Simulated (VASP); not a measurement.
# H₂O: training a force field on the fly

H₂O, molecule in box, 3 atoms in the cell. PBE, machine-learned force field trained on the fly; PAW potentials O, H (PBE set).

## Input

INCAR.step1:
```
SYSTEM = H2O
  PREC = Normal
  ENCUT = 400
  EDIFF = 1E-5
  LREAL = .False.
  ALGO = Fast
  NELMIN = 4
  NELM = 100
  ISYM = 0
  ISMEAR = 0
  SIGMA = 0.05
  LWAVE = .False.
  LCHARG = .False.
  IBRION = 0
  ISIF = 2
  TEBEG = 300
  POTIM = 0.7
  RANDOM_SEED = 80941 0 0
  MDALGO = 1
  ANDERSEN_PROB = 0.1
  NSW = 160
  ML_LMLFF = .True.
  ML_MODE = train
  ML_CTIFOR = 1E-6
  ML_WTSIF = 1E-10
  ML_NMDINT = 1
  ML_ICRITERIA = 0
```

INCAR.step2:
```
SYSTEM = H2O
  PREC = Normal
  ENCUT = 400
  EDIFF = 1E-5
  LREAL = .False.
  ALGO = Fast
  NELMIN = 4
  NELM = 100
  ISYM = 0
  ISMEAR = 0
  SIGMA = 0.05
  LWAVE = .False.
  LCHARG = .False.
  IBRION = 0
  ISIF = 2
  TEBEG = 180
  POTIM = 0.7
  RANDOM_SEED = 921835 0 0
  MDALGO = 3
  LANGEVIN_GAMMA = 10 10
  NSW = 2500
  TEEND = 375
  ML_LMLFF = .True.
  ML_MODE = train
  ML_CTIFOR = 0.02
  ML_WTSIF = 1E-10
  ML_NMDINT = 2
```

INCAR.step3:
```
SYSTEM = H2O
  PREC = Normal
  ENCUT = 400
  EDIFF = 1E-5
  LREAL = .False.
  ALGO = Fast
  NELMIN = 4
  NELM = 100
  ISYM = 0
  ISMEAR = 0
  SIGMA = 0.05
  LWAVE = .False.
  LCHARG = .False.
  ML_LMLFF = .True.
  ML_MODE = refit
  ML_WTSIF = 1E-10
```

INCAR.step4:
```
SYSTEM = H2O
  PREC = Normal
  ENCUT = 400
  ISYM = 0
  ISMEAR = 0
  SIGMA = 0.05
  LWAVE = .False.
  LCHARG = .False.
  ML_LMLFF = .True.
  ML_MODE = run
  NWRITE = 2
  IBRION = -1
  NSW = 0
```

INCAR.step5:
```
SYSTEM = H2O
  PREC = Normal
  ENCUT = 400
  EDIFF = 1E-5
  LREAL = .False.
  ALGO = Fast
  NELMIN = 4
  NELM = 100
  ISYM = 0
  ISMEAR = 0
  SIGMA = 0.05
  LWAVE = .False.
  LCHARG = .False.
```

INCAR.step6:
```
SYSTEM = H2O
  PREC = Normal
  ENCUT = 400
  ISYM = 0
  ISMEAR = 0
  SIGMA = 0.05
  LWAVE = .False.
  LCHARG = .False.
  ML_LMLFF = .True.
  ML_MODE = run
  NWRITE = 0
  IBRION = 2
  NSW = 300
  EDIFFG = -2E-4
  ISIF = 2
```

INCAR.step9, as INCAR.step6 but for:
```
- IBRION = 2
- NSW = 300
- EDIFFG = -2E-4
- ISIF = 2
+ IBRION = 5
+ NFREE = 2
+ POTIM = 0.01
+ NSW = 1
```

KPOINTS:
```
k-points
0
Gamma
  1 1 1
```

POSCAR.step1:
```
H2O
1.0
    7.0000000000      0.0000000000      0.0000000000
    0.0000000000      7.5000000000      0.0000000000
    0.0000000000      0.0000000000      7.0000000000
O H
1 2
Direct
    0.4450571400      0.5400399900      0.4698714300
    0.5549428600      0.5864666700      0.5350000000
    0.4649000000      0.4135333300      0.4650000000
```

Commands (each step's output is kept before the next begins):
```
cat potpaw_PBE.64/O/POTCAR potpaw_PBE.64/H/POTCAR > POTCAR
cp INCAR.step1 INCAR
cp POSCAR.step1 POSCAR
mpirun -np 4 vasp_gam > vasp.out
cp ML_ABN ../ML_AB
cp CONTCAR POSCAR
cp ../ML_AB ML_AB
cp INCAR.step2 INCAR
mpirun -np 4 vasp_gam > vasp.out
cp ML_ABN ../ML_AB
cp CONTCAR POSCAR
cp ../ML_AB ML_AB
cp INCAR.step3 INCAR
mpirun -np 4 vasp_gam > vasp.out
cp ML_FFN ../ML_FF
cp ../ML_FF ML_FF
rm ML_AB
cp INCAR.step4 INCAR
mpirun -np 4 vasp_gam > vasp.out
cp INCAR.step5 INCAR
mpirun -np 4 vasp_gam > vasp.out
cp INCAR.step6 INCAR
cp POSCAR.step1 POSCAR
mpirun -np 4 vasp_gam > vasp.out
cp CONTCAR ../POSCAR.min
cp CONTCAR POSCAR
cp INCAR.step5 INCAR
mpirun -np 4 vasp_gam > vasp.out
cp INCAR.step4 INCAR
mpirun -np 4 vasp_gam > vasp.out
cp INCAR.step9 INCAR
mpirun -np 4 vasp_gam > vasp.out
# HESSEMAT: energy, positions and Cartesian Hessian from this step
cp HESSEMAT ../HESSEMAT
```

## Result

- Force error of the fit (eV/Å): 0.005
- Energy error of the fit (eV/atom): 0.0001
- DFT steps: 160

The training runs are MD at 180 to 375 K, 1.9 ps in all.

Between the last frame of the training run and the structure relaxed on the force field, the force field gives 0.089 eV and DFT 0.087 eV.

ML_LOGFILE.step1:
```
# STATUS This line describes the overall status of each step.
# STATUS
# STATUS nstep ..... MD time step or input structure counter
# STATUS state ..... One-word description of step action
# STATUS             - "accurate"  (1) : Errors are low, force field is used
# STATUS             - "threshold" (2) : Errors exceeded threshold, structure is sampled from ab initio
# STATUS             - "learning"  (3) : Stored configurations are used for training force field
# STATUS             - "critical"  (4) : Errors are high, ab initio sampling and learning is enforced
# STATUS             - "predict"   (5) : Force field is used in prediction mode only, no error checking
# STATUS             - "predfast"  (6) : Prediction mode only, no error checking, no error estimates
# STATUS             - "interval"  (7) : Errors exceeded threshold, but too close to last sampling (ML_NMDINT)
# STATUS is ........ Integer representation of above one-word description (integer in parenthesis)
# STATUS doabin .... Perform ab initio calculation (T/F)
# STATUS iff ....... Force field available (T/F, False after startup hints to possible convergence problems)
[... 34 lines left out ...]
BEEF                  157   1.02763528E-05   1.51992021E-03   8.08289779E-04   1.00000000E-06   7.76612315E-02   4.64780186E-02
BEEF                  158   1.00576706E-05   1.34641176E-03   7.42877396E-04   1.00000000E-06   7.69543400E-02   4.60185229E-02
BEEF                  159   9.84656538E-06   1.35423228E-03   7.45463558E-04   1.00000000E-06   7.71568769E-02   4.61945110E-02
BEEF                  160   9.72746112E-06   1.40970563E-03   7.68978970E-04   1.00000000E-06   7.83843386E-02   4.68432938E-02
ERR                   157   7.67422374E-05   8.36003021E-03   1.98784564E+00
ERR                   158   7.67872799E-05   8.36048132E-03   1.98752419E+00
ERR                   159   7.68032574E-05   8.35767750E-03   1.98592069E+00
ERR                   160   7.68433718E-05   8.34594880E-03   1.97436168E+00
```

ML_LOGFILE.step2:
```
# STATUS This line describes the overall status of each step.
# STATUS
# STATUS nstep ..... MD time step or input structure counter
# STATUS state ..... One-word description of step action
# STATUS             - "accurate"  (1) : Errors are low, force field is used
# STATUS             - "threshold" (2) : Errors exceeded threshold, structure is sampled from ab initio
# STATUS             - "learning"  (3) : Stored configurations are used for training force field
# STATUS             - "critical"  (4) : Errors are high, ab initio sampling and learning is enforced
# STATUS             - "predict"   (5) : Force field is used in prediction mode only, no error checking
# STATUS             - "predfast"  (6) : Prediction mode only, no error checking, no error estimates
# STATUS             - "interval"  (7) : Errors exceeded threshold, but too close to last sampling (ML_NMDINT)
# STATUS is ........ Integer representation of above one-word description (integer in parenthesis)
# STATUS doabin .... Perform ab initio calculation (T/F)
# STATUS iff ....... Force field available (T/F, False after startup hints to possible convergence problems)
[... 28 lines left out ...]
STATUS               2499  accurate  1      F      T      2499      2499
STATUS               2500  accurate  1      F      T      2500      2500
SPRSC                   0       160       160 O         19        19 H         37        37
BEEF                 2497   1.40001575E-05   1.55821626E-03   8.37176134E-04   2.00000000E-02   7.53775706E-02   4.62056079E-02
BEEF                 2498   1.39792762E-05   1.82549712E-03   1.01739402E-03   2.00000000E-02   7.64526546E-02   4.66816987E-02
BEEF                 2499   1.42125336E-05   3.13906521E-03   1.70262275E-03   2.00000000E-02   7.78061227E-02   4.71523090E-02
BEEF                 2500   1.49088696E-05   4.51358993E-03   2.35325869E-03   2.00000000E-02   7.91638777E-02   4.75329989E-02
ERR                     0   7.63728606E-05   8.34782257E-03   1.96785325E+00
```

ML_LOGFILE.step3:
```
# STATUS This line describes the overall status of each step.
# STATUS
# STATUS nstep ..... MD time step or input structure counter
# STATUS state ..... One-word description of step action
# STATUS             - "accurate"  (1) : Errors are low, force field is used
# STATUS             - "threshold" (2) : Errors exceeded threshold, structure is sampled from ab initio
# STATUS             - "learning"  (3) : Stored configurations are used for training force field
# STATUS             - "critical"  (4) : Errors are high, ab initio sampling and learning is enforced
# STATUS             - "predict"   (5) : Force field is used in prediction mode only, no error checking
# STATUS             - "predfast"  (6) : Prediction mode only, no error checking, no error estimates
# STATUS             - "interval"  (7) : Errors exceeded threshold, but too close to last sampling (ML_NMDINT)
# STATUS is ........ Integer representation of above one-word description (integer in parenthesis)
# STATUS doabin .... Perform ab initio calculation (T/F)
# STATUS iff ....... Force field available (T/F, False after startup hints to possible convergence problems)
[... 19 lines left out ...]
# BEEF bee_max_stress ... Bayesian error estimate of stresses (max) (kB)
# BEEF bee_ave_stress ... Bayesian error estimate of stresses (average) (kB)
# BEEF              nstep       bee_energy    bee_max_force    bee_ave_force        threshold   bee_max_stress   bee_ave_stress
# BEEF                  2                3                4                5                6                7                8
# SPRSC This line shows the results of sparsification regarding the number
# SPRSC of reference structures and local reference configurations.
# SPRSC
STATUS                  0  learning  3      T      F         0         0
STATUS                  1  accurate  1      F      T         1         1
SPRSC                   0       160       160 O         19        19 H         37        37
ERR                     0   5.00006594E-05   5.14941201E-03   2.07095622E+00
```

Limits: the nuclei move classically.

VASP 6.6.1 took 85 s on 4 cores (Intel Xeon Platinum 8488C (Sapphire Rapids)), a shared host.
